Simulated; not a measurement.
**Two states of EuGe₂**

```xyz
3
Lattice="2.0987 3.6659 0.0049 -2.1271 3.6823 -0.0043 0.0102 0.0004 4.6446" Properties=species:S:1:pos:R:3 pbc="T T T"
Ge   -0.1134    2.6807    2.4387
Ge   -0.0114    4.8144    2.2572
Eu   -2.0226    3.6644    0.1633
```

Level: PBE; 420 eV; 5×5×4 (shifted by 0.5, 0.5, 0.5 steps) mesh; fermi-dirac occupations (width 0.1 eV); the program, fixed geometry.

State A: Eu3 down (collinear spin). State B: no moments (no spin polarisation).

Task: Which state is lower, and how do they differ?

Result: State A is lower by 2318.3 meV an atom at zero smearing; in free energy at this smearing B lies +2192.7 meV an atom from A.

| state | free energy (meV/atom) | largest moment in a small sphere (μB) | net moment (μB/cell) | gap on mesh (eV) | pressure (GPa) | largest force (eV/Å) |
| --- | --- | --- | --- | --- | --- | --- |
| A | 0.0 | 6.71 | 6.85 | metal | 5.3 | 4.15 |
| B | 2192.7 | 0.00 | 0.00 | metal | 2.1 | 4.16 |

Origin: a cell with some sites substituted, so it need not be a known compound. Caveats: the k mesh is coarse if the cell is a metal; atoms or cell far from equilibrium; f shells without a U or exact exchange are poorly placed; open f shell without moments.

Run times: of two timed runs behind this (inputs of 3 atoms), the shorter took 55 s of wall time and the longer 84 s, on one thread of Arm Neoverse V2. Launch command: `dft run input.yaml --threads 1 --pin off --max-ram 2560MiB --backend cpu --events-out ev --progress --plain --runs-dir out`. The hosts were shared with other jobs. The program was a development build.
